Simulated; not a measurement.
Level of theory: DFT PBE, scalar-relativistic, plane waves, PAW. Cutoff 420 eV, Γ-centred meshes of about 0.25 Å⁻¹ or finer for metals and 0.3 Å⁻¹ for insulators (2π included), Gaussian smearing. No spin polarisation.

These are static total energies at zero pressure.

Two forms of ScGa2As3 were relaxed alike.

A.

```yaml
crystal:
  lattice:
    - [-2.05298, 6.27941, 2.96771]
    - [2.05298, -6.27941, 2.96771]
    - [2.05298, 6.27941, -2.96771]
  atoms:
    - { symbol: Sc, position: [0.00077, 0.00077, 0.00000] }
    - { symbol: Ga, position: [0.66708, 0.99711, 0.66997] }
    - { symbol: Ga, position: [0.32714, 0.99711, 0.33003] }
    - { symbol: As, position: [0.56630, 0.73950, 0.82681] }
    - { symbol: As, position: [0.91269, 0.73950, 0.17319] }
    - { symbol: As, position: [0.27602, 0.77602, 0.50000] }
```

B.

```yaml
crystal:
  lattice:
    - [-2.06000, 2.06000, 8.99490]
    - [2.06000, -2.06000, 8.99490]
    - [2.06000, 2.06000, -8.99490]
  atoms:
    - { symbol: Sc, position: [0.00000, 0.00000, 0.00000] }
    - { symbol: Ga, position: [0.67085, 0.67085, 0.00000] }
    - { symbol: Ga, position: [0.32915, 0.32915, 0.00000] }
    - { symbol: As, position: [0.09161, 0.59161, 0.50000] }
    - { symbol: As, position: [0.40839, 0.90839, 0.50000] }
    - { symbol: As, position: [0.75000, 0.25000, 0.50000] }
```

Question: Which form is favoured at zero pressure, and by what margin per atom?

Answer: B is lower, by 4 meV/atom. A has Sc and Ga ordered on zinc blende sites, space group Imm2 (No. 44), 25.5 Å³/atom and a gap of 1.13 eV on its mesh; B has Sc and Ga ordered on zinc blende sites, space group I-4m2 (No. 119), 25.4 Å³/atom and a gap of 0.41 eV. In A, Sc is surrounded by 4 As at 2.62–2.67 Å; around Ga lie 4 As at 2.49–2.51 Å; As on a site of symmetry m has 3 Ga at 2.49–2.51 Å and 1 Sc at 2.67 Å; 1 more site not described. In B, around Sc lie 4 As at 2.64 Å; around Ga lie 4 As at 2.50–2.51 Å; As on a site of symmetry 2mm has 2 Ga at 2.51 Å and 2 Sc at 2.64 Å; 1 more site not described. Both come from trial cells of a structure search.

Kohn–Sham gaps at this level usually fall short of measured ones. With atoms moved at random, B came back. A had no clear such test and can be a saddle point.

Timing: of two of the runs behind this (PBE cell relaxation; inputs of 6 atoms), the shorter took 3 min of wall time and the longer 5 min, on one thread of Intel Xeon Platinum 8488C (Sapphire Rapids). Launch command: `dft run input.yaml --threads 1 --pin off --max-ram 2560MiB --backend cpu --events-out ev --progress --plain --runs-dir out`. The hosts were shared, and the program was a development build.
